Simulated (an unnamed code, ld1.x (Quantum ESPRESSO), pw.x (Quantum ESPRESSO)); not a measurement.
**platinum (Pt): does the TM potential hold in the solid?**

```json
{"Element": "Pt", "Generator": "ld1.x (Quantum ESPRESSO) 7.5", "Type": "norm-conserving Troullier–Martins (Kleinman–Bylander form)", "Functional": "PBEsol", "Relativity": "scalar-relativistic", "Frozen core": "[Xe] 4f14", "Valence charge": "10", "Reference configuration": "5d9 6s1 6p0", "Partial waves": "6p (bound, empty): rc 3.30 bohr; 5d (bound): rc 1.65 bohr; 6s (bound): rc 2.05 bohr", "Local potential": "the s channel", "Core correction": "a·sin(br)/r model core, default radius (core density twice the valence density)"}
```

Atomic tests: cutoffs needed: 40 Ry and 70 Ry (the cutoffs (Ry, on a coarse ladder) from which the occupation-weighted sum of valence levels, in a spherical-Bessel basis at the reference potential, stays within 10 and 1 mRy of its value at 400 Ry); ghost test: no extra level below or beside the all-electron valence levels (p, d, s, f tested) (spherical-Bessel basis up to 400 Ry, 20 bohr box); largest excitation error: -1023 meV (all-electron minus pseudo) for 5d6 6s0 6p0, out of 7 test configurations.

Crystal test: bcc Pt in pw.x 7.5, no spin, 15³ k-points, Fermi–Dirac smearing 0.01 Ry, cutoffs 85/340 Ry. The reference is all-electron LAPW (unnamed code) with the same functional, mesh and smearing; V0 and B0 come from Birch–Murnaghan fits to the pressures at five volumes. Errors are pseudo minus all-electron; Δ is the rms difference of the E(V) curves that follow from these fits, minima aligned, over ±6 % about the mean V0. Mesh and smearing are coarse, so the numbers serve the comparison and aren't converged zero-temperature values; the lattice is a test structure that the element need not adopt.

```csv
V (Å³/atom),P all-electron (GPa),P pseudo (GPa)
14.538,14.14,25.38
14.920,5.68,15.76
15.303,-1.52,7.54
15.686,-7.65,0.53
16.068,-12.86,-5.49
```

All-electron: a0 = 3.122 Å (V0 = 15.22 Å³/atom), B0 = 273.8 GPa.

Pseudopotential: mean pressure error (GPa): +9.19; a0 (Å): 3.156; a0 error (%): +1.08; B0 error (%): -3.8; Δ (meV/atom): 29.5. The largest radius (3.30 bohr) exceeds half the bond length (2.56 bohr), so the spheres overlap, which is one possible source of error among others. This is a poor potential for the solid.

Q: At the middle volume, how do free energy and pressure move when the wave cutoff is lowered (ecutrho kept at four times it)?

A:

```tsv
cutoff (Ry)	shift of F (meV/atom)	shift of P (GPa)
38	+222.6	-18.13
51	+13.8	+0.09
68	+5.5	-0.45
```

The run at the middle volume (120 k-points, 7 iterations) took about 20 s on one core of a shared host (Intel(R) Xeon(R) Platinum 8259CL CPU @ 2.50GHz, 96 threads, 755 GiB, load 66).
